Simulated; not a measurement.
Computed with DFT PBE, scalar-relativistic, plane waves, PAW. Settings: cutoff 420 eV, Γ-centred meshes spaced at most about 0.3 Å⁻¹, and about 0.25 Å⁻¹ or finer for metals (2π included), Gaussian smearing. No spin polarisation.

Energies over the elements count from the elements' standard structures at the same level, with no fitted energy shifts.

Temperature and zero-point effects are left out. Only the structures computed here compete, so a lower one can exist. These runs have no spin–orbit coupling, which can matter for Sb. The reference form of Se is held partly by dispersion forces, which this level lacks.

A search for In2SbSe3 gave 6 distinct relaxed structures. Coordination counts Se atoms around In and Sb (those within 1.25 times the shortest such distance or 1.15 times the sum of covalent radii; the shortest distance is added where it is long for a bond). Cells relaxed within their symmetry can be saddle points.

Question: Which structure of In2SbSe3 came out lowest?

Answer: The one with space group Pmc2_1 (No. 26), reached from: a relaxed cell, shaken at random and relaxed again. It has a = 4.096 Å, b = 4.502 Å, c = 18.326 Å, 28.2 Å³/atom, no gap on the mesh. In on its first site is surrounded by 4 Se at 2.89–2.97 Å and 2 Se at 3.21 Å; In on its second site has 3 Se at 2.69–2.72 Å, 1 Sb at 2.89 Å and 2 Se at 3.40 Å; around Sb lie 2 Se at 2.73 Å, 1 In at 2.89 Å and 2 Se at 3.24 Å; around Se on its first site lie 2 Sb at 2.73 Å and 1 In at 2.89 Å; 2 more sites not described. Its energy over the elements is −0.35 eV/atom. Whether it is stable depends on the other phases of the system, which aren't compared here. An observed structure of this formula, if there is one, may be missing.

```cif
data_structure
_symmetry_space_group_name_H-M 'P 1'
_symmetry_Int_Tables_number 1
_cell_length_a 4.0959
_cell_length_b 4.5023
_cell_length_c 18.3264
_cell_angle_alpha 90.000
_cell_angle_beta 90.000
_cell_angle_gamma 90.000
_cell_volume 337.96
loop_
_atom_site_label
_atom_site_type_symbol
_atom_site_fract_x
_atom_site_fract_y
_atom_site_fract_z
_atom_site_occupancy
In1 In 0.50000 0.32650 0.32552 1
In2 In 0.50000 0.67350 0.82552 1
In3 In 0.00000 0.84973 0.17145 1
In4 In 0.00000 0.15027 0.67145 1
Sb1 Sb 0.00000 0.48942 0.04108 1
Sb2 Sb 0.00000 0.51058 0.54108 1
Se1 Se 0.50000 0.80396 0.97998 1
Se2 Se 0.50000 0.19604 0.47998 1
Se3 Se 0.50000 0.24679 0.16479 1
Se4 Se 0.50000 0.75321 0.66479 1
Se5 Se 0.00000 0.77954 0.31731 1
Se6 Se 0.00000 0.22046 0.81731 1
```

Question: How much higher is the P6/mmm structure with 28.5 Å³/atom and coordination In 6, Sb 12 from 4.1 Å (reached from: LaGe2Ir3 type (P6/mmm))?

Answer: 0.46 eV/atom. It has no gap on its mesh.

Question: How much higher is the P-4m2 structure with 26.6 Å³/atom and coordination In 5, Sb 4 (reached from: Hf2CuSb3 type (P-4m2))?

Answer: 158 meV/atom. It has no gap on its mesh.

Some candidate types were left out of the draw beforehand, so a known form may be missing.
